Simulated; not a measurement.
Theory: DFT PBE, scalar-relativistic, plane waves, PAW. All cells share a 420 eV cutoff and Γ-centred k meshes spaced at most about 0.3 Å⁻¹ (about 0.25 or finer for metals, 2π included). No spin polarisation.

These are static total energies at zero pressure.

Two forms of PPb₂ were relaxed alike.

A.

```xyz
6
Lattice="4.5115 0.0000 0.0000 0.0000 4.5115 0.0000 0.0000 0.0000 8.1629" Properties=species:S:1:pos:R:3 pbc="T T T"
P     0.0000    2.2558    5.8400
P     2.2558    0.0000    2.3229
Pb    0.0000    0.0000    0.0000
Pb    2.2558    2.2558    0.0000
Pb    0.0000    2.2558    2.9761
Pb    2.2558    0.0000    5.1868
```

B.

```xyz
9
Lattice="8.1608 0.0000 0.0000 -4.0804 7.0675 0.0000 0.0000 0.0000 4.2613" Properties=species:S:1:pos:R:3 pbc="T T T"
P     0.0000    4.7116    0.0000
P     4.0804    2.3558    0.0000
P     0.0000    0.0000    2.1306
Pb    2.1249    0.0000    0.0000
Pb    3.0179    5.2272    0.0000
Pb   -1.0625    1.8402    0.0000
Pb    4.7964    0.0000    2.1306
Pb    1.6822    2.9137    2.1306
Pb   -2.3982    4.1538    2.1306
```

**Question.** Which form is favoured at zero pressure, and by what margin per atom?

**Answer.** B is lower, by 18 meV/atom. A has space group P4/nmm (No. 129), 27.7 Å³/atom and no gap on its mesh; B has the Fe2P type, space group P-62m (No. 189), 27.3 Å³/atom and no gap. Counting P atoms around Pb (those within 1.25 times the shortest such distance or 1.15 times the sum of covalent radii, 1.27 where that leaves under three; the shortest distance is added where it exceeds 1.18 times the sum of covalent radii; a slash parts the counts of unlike sites), A has Pb 4 from 3.2 Å/1+4 and B has Pb 4 from 3.0 Å/5 from 3.3 Å. Even the lower one lies +0.18 eV/atom against the reference forms of the elements (uncorrected), so neither is stable at this level. In A, P is surrounded by 1 Pb at 2.86 Å and 8 Pb at 3.24–3.26 Å; Pb on a site of symmetry -4m2 has 4 Pb at 3.19 Å, 4 P at 3.24 Å and 4 Pb at 3.73 Å; around Pb on a site of symmetry 4mm lie 1 P at 2.86 Å, 4 P at 3.26 Å and 8 Pb at 3.73–3.88 Å. In B, around P on a site of symmetry -6 lie 3 Pb at 3.06 Å and 6 Pb at 3.26 Å; P on a site of symmetry -62m has 6 Pb at 3.01 Å and 3 Pb at 3.36 Å; Pb on its first site is surrounded by 4 P at 3.01–3.06 Å, 2 Pb at 3.42 Å and 6 Pb at 3.64–3.68 Å; 1 more site not described. Both come from invented guesses. Shaken at random and relaxed again, A falls into a cell with space group Pmn2_1 (No. 31), 105 meV/atom lower and the lowest form computed, so it is a saddle point or a shallow minimum.

For metals, differences of a few meV/atom aren't resolved. Spin–orbit coupling, which can matter for Pb, is left out. In P-62m an odd number of electrons in the primitive cell allows no gap without spin; a larger cell or a magnetic state could open one. Cells without such a test can be saddle points. Some types were kept out of the candidates beforehand, so the set may lack a known form.
